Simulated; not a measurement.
An 8-atom cell of SnGe3O4 built on the litharge structure (relaxed group Pmm2) at its r2SCAN+rVV10 geometry, run in a plane-wave code at 4 levels of theory. Non-magnetic throughout. Whether this structure exists isn't addressed.

The PBE+SOC input:
```yaml
crystal:
  lattice:
    - [3.9617538755, 0.0, 0.0]
    - [0.0, 6.5264512279, 0.0]
    - [0.0, 0.0, 4.5839905294]
  atoms:
    - { symbol: Ge, position: [0.5, 0.7541407103, 0.7759873378] }
    - { symbol: Ge, position: [0.0, 0.0, 0.214428218] }
    - { symbol: O, position: [0.5, 0.0, 0.032653966] }
    - { symbol: O, position: [0.0, 0.7619642674, -0.0392546474] }
    - { symbol: Ge, position: [0.5, 0.2458592897, 0.7759873378] }
    - { symbol: Sn, position: [0.0, 0.5, 0.2595137546] }
    - { symbol: O, position: [0.5, 0.5, 0.0199386808] }
    - { symbol: O, position: [0.0, 0.2380357326, -0.0392546474] }
kpoints:
  mp_grid: { grid: [6, 4, 6] }
  band_path:
    path:
      - [0.0, 0.0, 0.0]
      - [0.5, 0.0, 0.0]
      - [0.5, 0.5, 0.0]
      - [0.0, 0.5, 0.0]
      - [0.0, 0.0, 0.5]
      - [0.5, 0.0, 0.5]
      - [0.5, 0.5, 0.5]
      - [0.0, 0.5, 0.5]
      - [0.0, 0.4375, 0.0]
    npoints: 1
hamiltonian:
  xc: pbe
scf:
  occupations: { method: fermi_dirac, width: 0.02 }
  n_extra_bands: 12
magnetization:
  noncollinear: true
  spin_orbit: true
output:
  forces: true
  stress: true
  eigenvalues: true
```

Main results, then, where recorded, the levels near the gap in eV from the Fermi energy (columns number the bands from 0), one row a point of the path (Γ, X, S, Y, Z, U, R, T, Y–Γ (0.13)):
```
Crystal: 8 atoms, lattice volume = 118.525 Å³
Symmetry: 4 space group operations + 4 with time reversal
Magnetic group: BNS 25.58 (UNI 156)
```
```
Basis set: ecut = 420 eV, 2307 PW (Γ)
k-points: 48 of 144 (time reversal used)
SCF converged after 10 iterations
Free energy (F): -21180.159219 eV
Fermi energy:    9.673932 eV
--- Forces (eV/Å), atoms counted from 1 ---
  atom   1  Ge      0.00000    -0.01913    -0.48670
  atom   2  Ge      0.00000      0.00000      0.56804
  atom   3  O       0.00000      0.00000      0.24868
  atom   4  O       0.00000    -0.09382    -0.25175
  atom   5  Ge      0.00000      0.01913    -0.48670
  atom   6  Sn      0.00000      0.00000      0.50569
  atom   7  O       0.00000      0.00000      0.15442
  atom   8  O       0.00000      0.09382    -0.25175
--- Stress (GPa, compression-positive) ---
        5.810775       0.000000       0.000000
        0.000000       6.921913       0.000000
        0.000000       0.000000       5.040948
  P = ⅓ Tr σ = 5.9245 GPa (59.245 kbar)
```
```tsv
band_72	band_73	band_74	band_75	band_76	band_77	band_78	band_79	band_80	band_81	band_82	band_83	band_84	band_85
-3.158	-3.158	-2.610	-2.610	-2.425	-2.425	-0.556	-0.556	2.112	2.112	2.502	2.502	2.895	2.895
-3.006	-3.006	-2.816	-2.816	-2.133	-2.133	-1.765	-1.765	0.234	0.234	0.414	0.414	3.344	3.344
-2.727	-2.727	-2.641	-2.641	-2.633	-2.633	-2.458	-2.458	1.959	1.959	2.246	2.246	2.323	2.323
-4.021	-4.021	-3.854	-3.854	-0.316	-0.316	-0.235	-0.235	2.825	2.825	3.302	3.302	3.347	3.347
-2.935	-2.935	-2.256	-2.256	-1.922	-1.922	-1.616	-1.616	1.475	1.475	1.989	1.989	2.711	2.711
-2.513	-2.513	-2.468	-2.468	-1.884	-1.884	-1.737	-1.737	2.288	2.288	2.614	2.614	2.875	2.875
-2.259	-2.259	-2.237	-2.237	-2.209	-2.209	-1.825	-1.825	2.837	2.837	3.262	3.262	3.479	3.479
-2.302	-2.302	-2.155	-2.155	-1.858	-1.858	-1.735	-1.735	2.183	2.183	2.522	2.522	2.698	2.698
-4.117	-4.114	-3.750	-3.748	-0.393	-0.387	-0.227	-0.227	2.674	2.697	3.220	3.229	3.536	3.587
```

With PBE+SOC the valence top lies at Y–Γ (0.13 of the way from Y) and the conduction bottom at X, 0.46 eV higher; the smallest vertical gap, at X, is 2.00 eV.

r2SCAN. Against the first input these blocks differ (the band path and keys that only write files left aside):
```yaml
hamiltonian:
  xc: r2scan
scf:
  occupations: { method: fixed }
  n_extra_bands: 6
```
(magnetization left out)

```
Basis set: ecut = 500 eV, 3001 PW (Γ)
k-points: 48 of 144 (time reversal used)
SCF converged after 8 iterations
Free energy (F): -21220.479617 eV
Fermi energy:    9.274538 eV
--- Forces (eV/Å), atoms counted from 1 ---
  atom   1  Ge      0.00000      0.00149      0.02883
  atom   2  Ge      0.00000      0.00000    -0.03273
  atom   3  O       0.00000      0.00000    -0.01590
  atom   4  O       0.00000      0.00550      0.01030
  atom   5  Ge      0.00000    -0.00149      0.02883
  atom   6  Sn      0.00000      0.00000    -0.02398
  atom   7  O       0.00000      0.00000    -0.00564
  atom   8  O       0.00000    -0.00550      0.01030
--- Stress (GPa, compression-positive) ---
        1.182368       0.000000       0.000000
        0.000000       1.124265       0.000000
        0.000000       0.000000       1.158183
  P = ⅓ Tr σ = 1.1549 GPa (11.549 kbar)
```
```tsv
band_36	band_37	band_38	band_39	band_40	band_41	band_42
-3.178	-2.498	-2.292	-0.274	2.670	3.139	3.513
-3.012	-2.816	-2.036	-1.631	0.709	0.884	3.988
-2.645	-2.570	-2.556	-2.375	2.504	2.771	2.862
-4.064	-3.878	-0.120	0.000	3.420	3.881	3.998
-2.760	-2.182	-1.826	-1.486	2.136	2.474	3.260
-2.457	-2.393	-1.797	-1.634	2.849	3.123	3.411
-2.146	-2.138	-2.130	-1.717	3.458	3.832	4.092
-2.186	-2.090	-1.672	-1.636	2.718	3.040	3.195
-4.119	-3.775	-0.197	0.010	3.266	3.881	4.179
```

With r2SCAN the valence top lies at Y–Γ (0.13 of the way from Y) and the conduction bottom at X, 0.70 eV higher; the smallest vertical gap, at X, is 2.34 eV. With the atoms held, the mean pressure is +1.15 GPa (compression positive).

**Question.** Another run on the same cell gave
```
Basis set: ecut = 420 eV, 2307 PW (Γ)
k-points: 18 of 32 (time reversal used)
hybrid outer 1: dexx = +4.178e-2 eV, tail = 2.29e-4 eV
hybrid outer 2: dexx = +4.227e-6 eV, tail = 1.34e-7 eV, Δε = 3.85e-3 eV, ΔF = 3.18e-2 eV/Å
hybrid outer 3: dexx = +5.314e-9 eV, tail = 9.43e-10 eV, Δε = 9.68e-5 eV, ΔF = 3.29e-4 eV/Å
hybrid SCF converged: 3 outer / 17 inner (+5 warm-up)
Free energy (F): -21183.003527 eV
Fermi energy:    9.065391 eV
--- Forces (eV/Å), atoms counted from 1 ---
  atom   1  Ge      0.00000      0.01078      0.16333
  atom   2  Ge      0.00000      0.00000    -0.16575
  atom   3  O       0.00000      0.00000    -0.09648
  atom   4  O       0.00000      0.00992      0.06634
  atom   5  Ge      0.00000    -0.01078      0.16333
  atom   6  Sn      0.00000      0.00000    -0.15557
  atom   7  O       0.00000      0.00000    -0.04158
  atom   8  O       0.00000    -0.00992      0.06634
--- Stress (GPa, compression-positive) ---
        0.671052       0.000000       0.000000
        0.000000       0.430531       0.000000
        0.000000       0.000000       0.801922
  P = ⅓ Tr σ = 0.6345 GPa (6.345 kbar)
```
```tsv
band_36	band_37	band_38	band_39	band_40	band_41	band_42
-3.676	-2.675	-2.456	-0.316	3.069	3.604	3.959
-3.329	-3.240	-2.185	-1.727	1.039	1.220	4.493
-2.890	-2.862	-2.810	-2.660	2.914	3.211	3.318
-4.599	-4.420	-0.153	0.000	3.862	4.322	4.489
-2.954	-2.456	-2.012	-1.660	2.557	2.916	3.723
-2.754	-2.643	-2.023	-1.855	3.268	3.540	3.852
-2.352	-2.348	-2.335	-1.925	3.897	4.301	4.599
-2.358	-2.344	-1.885	-1.774	3.157	3.484	3.657
-4.522	-4.312	-0.225	0.002	3.691	4.358	4.661
```
Which level of theory and mesh gave it?

**Answer.** It is HSE06, judged by the exchange loop and the size of the gap (a near hybrid could fit too), on 4×2×4; the blocks that differ from the first input, but for the band path:
```yaml
kpoints:
  mp_grid: { grid: [4, 2, 4] }
hamiltonian:
  xc: hse06
scf:
  occupations: { method: fixed }
  n_extra_bands: 6
```
(magnetization left out)
With HSE06 the valence top lies at Y–Γ (0.13 of the way from Y) and the conduction bottom at X, 1.04 eV higher; the smallest vertical gap, at X, is 2.77 eV. The mean pressure at these positions is +0.6 GPa, compression counted positive. (The program warns that its thresholds are loose for a hybrid's stress.)

PBE0. Against the first input these blocks differ (the band path and keys that only write files left aside):
```yaml
kpoints:
  mp_grid: { grid: [4, 2, 4] }
hamiltonian:
  xc: pbe0
scf:
  occupations: { method: fixed }
  n_extra_bands: 6
```
(magnetization left out)

```
Basis set: ecut = 420 eV, 2307 PW (Γ)
k-points: 18 of 32 (time reversal used)
Exchange kernel: α = 0.2500, full range, Wigner–Seitz truncation, v(0) = 8257.0955 eV·Å³, q-mesh 4×2×4
hybrid outer 1: dexx = +5.492e-2 eV, tail = 2.62e-4 eV
hybrid outer 2: dexx = +7.198e-6 eV, tail = 1.88e-7 eV, Δε = 4.47e-3 eV, ΔF = 3.38e-2 eV/Å
hybrid outer 3: dexx = +9.327e-9 eV, tail = 2.13e-9 eV, Δε = 1.18e-4 eV, ΔF = 7.29e-4 eV/Å
hybrid SCF converged: 3 outer / 18 inner (+5 warm-up)
Free energy (F): -21182.638102 eV
Fermi energy:    8.720294 eV
--- Forces (eV/Å), atoms counted from 1 ---
  atom   1  Ge      0.00000      0.01770      0.17161
  atom   2  Ge      0.00000      0.00000    -0.17052
  atom   3  O       0.00000      0.00000    -0.10113
  atom   4  O       0.00000      0.00593      0.07263
  atom   5  Ge      0.00000    -0.01770      0.17161
  atom   6  Sn      0.00000      0.00000    -0.17856
  atom   7  O       0.00000      0.00000    -0.03832
  atom   8  O       0.00000    -0.00593      0.07263
--- Stress (GPa, compression-positive) ---
        0.703895       0.000000       0.000000
        0.000000       0.427583       0.000000
        0.000000       0.000000       0.779020
  P = ⅓ Tr σ = 0.6368 GPa (6.368 kbar)
```
```tsv
band_36	band_37	band_38	band_39	band_40	band_41	band_42
-3.721	-2.719	-2.498	-0.329	3.760	4.299	4.663
-3.392	-3.291	-2.209	-1.740	1.710	1.892	5.205
-2.933	-2.909	-2.857	-2.706	3.605	3.910	4.018
-4.662	-4.472	-0.164	0.000	4.558	5.026	5.193
-2.996	-2.504	-2.048	-1.691	3.246	3.615	4.425
-2.800	-2.686	-2.059	-1.892	3.962	4.250	4.563
-2.394	-2.390	-2.370	-1.963	4.598	5.010	5.307
-2.404	-2.381	-1.930	-1.796	3.847	4.179	4.359
-4.592	-4.364	-0.230	-0.003	4.379	5.059	5.375
```

With PBE0 the valence top lies at Y and the conduction bottom at X, 1.71 eV higher; the smallest vertical gap, at X, is 3.45 eV. The mean pressure at these positions is +0.6 GPa, compression counted positive. (The program warns that its thresholds are loose for a hybrid's stress.)

Small level splittings and stresses of the hybrids carry the error of their coarser meshes.

Totals of different functionals, or with and without spin-orbit coupling, can't be compared.

Only the levels marked +SOC include spin-orbit coupling.

The meshes of the hybrids are coarse, so their gaps aren't converged to the digits shown.

Run times: 7 timed runs behind this (inputs of 8 atoms) took 15 s to 3.6 min of wall time each (median 44 s), on 2 threads of AMD EPYC 7R13 (Zen 3), plus one NVIDIA H100 GPU for 3 of the runs. Among them: PBE band structure, 22 s on 2 threads; r2SCAN single point, 26 s on 2 threads; HSE06 single point, 44 s on one NVIDIA H100 GPU, with 2 threads; PBE0 single point, 50 s on one NVIDIA H100 GPU, with 2 threads; r2SCAN+rVV10 relaxation, 3.6 min on 2 threads. Launch command of the longest: `dft run input.yaml --threads 2 --pin off --max-ram 29491MiB --backend cpu --events-out ev --progress --plain --runs-dir out`. This isn't a like-for-like benchmark. The hosts were shared, so the times are rough. The program was a development build.
